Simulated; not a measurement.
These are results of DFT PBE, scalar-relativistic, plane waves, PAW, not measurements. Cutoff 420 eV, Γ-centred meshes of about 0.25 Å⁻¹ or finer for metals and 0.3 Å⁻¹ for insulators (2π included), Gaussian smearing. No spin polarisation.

Temperature and zero-point effects are left out.

Two relaxed structures of P4C:

1.

```yaml
crystal:
  lattice:
    - [5.27290, 0.00000, 0.00000]
    - [0.00000, 5.27290, 0.00000]
    - [0.00000, 0.00000, 4.89611]
  atoms:
    - { symbol: P, position: [0.85733, 0.32887, 0.91282] }
    - { symbol: P, position: [0.82887, 0.35733, 0.41282] }
    - { symbol: P, position: [0.17113, 0.64267, 0.41282] }
    - { symbol: P, position: [0.67113, 0.85733, 0.08718] }
    - { symbol: P, position: [0.35733, 0.17113, 0.58718] }
    - { symbol: P, position: [0.64267, 0.82887, 0.58718] }
    - { symbol: P, position: [0.14267, 0.67113, 0.91282] }
    - { symbol: P, position: [0.32887, 0.14267, 0.08718] }
    - { symbol: C, position: [0.50000, 0.50000, 0.50000] }
    - { symbol: C, position: [0.00000, 0.00000, 0.00000] }
```

2.

```yaml
crystal:
  lattice:
    - [-2.48255, 2.59235, 3.10314]
    - [2.48255, -2.59235, 3.10314]
    - [2.48255, 2.59235, -3.10314]
  atoms:
    - { symbol: P, position: [0.04004, 0.24872, 0.79131] }
    - { symbol: P, position: [0.95996, 0.75128, 0.20869] }
    - { symbol: P, position: [0.54259, 0.75128, 0.79131] }
    - { symbol: P, position: [0.45741, 0.24872, 0.20869] }
    - { symbol: C, position: [0.00000, 0.00000, 0.00000] }
```

Task: Which form is favoured at zero pressure, and by what margin per atom?

Result: Cell 2 is lower, by 17 meV/atom. Cell 1 has space group P-42_1c (No. 114), 13.6 Å³/atom and no gap on its mesh; cell 2 has space group Immm (No. 71), 16.0 Å³/atom and no gap. Counting P atoms around C (those within 1.25 times the shortest such distance or 1.15 times the sum of covalent radii, 1.27 where that leaves under three), cell 1 and cell 2 both have C 4. Cell 1 holds P–P chains (shortest 2.35 Å); cell 2 holds P–P pairs (shortest 2.16 Å). The lower one is the more open, so pressure narrows the difference. Even the lower one lies +0.75 eV/atom against the reference forms of the elements (uncorrected), so neither is stable at this level. Both come from trial cells of a structure search, whose lowest cell (P-1, 15.9 Å³/atom) lies 0.42 eV/atom below the lower of the two.

For metals, differences of a few meV/atom aren't resolved. Trial moments fell under 0.15 μB along the way in P-42_1c and Immm; another start might hold them. Cells relaxed within their symmetry can be saddle points. Some structure types and database cells were kept out of the candidates from the start, so a known form may be missing.

Wall-clock times with 5 to 10 atoms in the input, where recorded: PBE single point (4 runs), 8.6 to 19 s each; PBE cell relaxation (3 runs), 49 s to 3.3 min each. They ran on one thread of Intel Xeon 6975P-C (Granite Rapids). Launch command: `dft run input.yaml --threads 1 --pin off --max-ram 2560MiB --backend cpu --events-out ev --progress --plain --runs-dir out`. Each time covers all that its run computed. The hosts were shared, so the times are rough. The program was a development build.
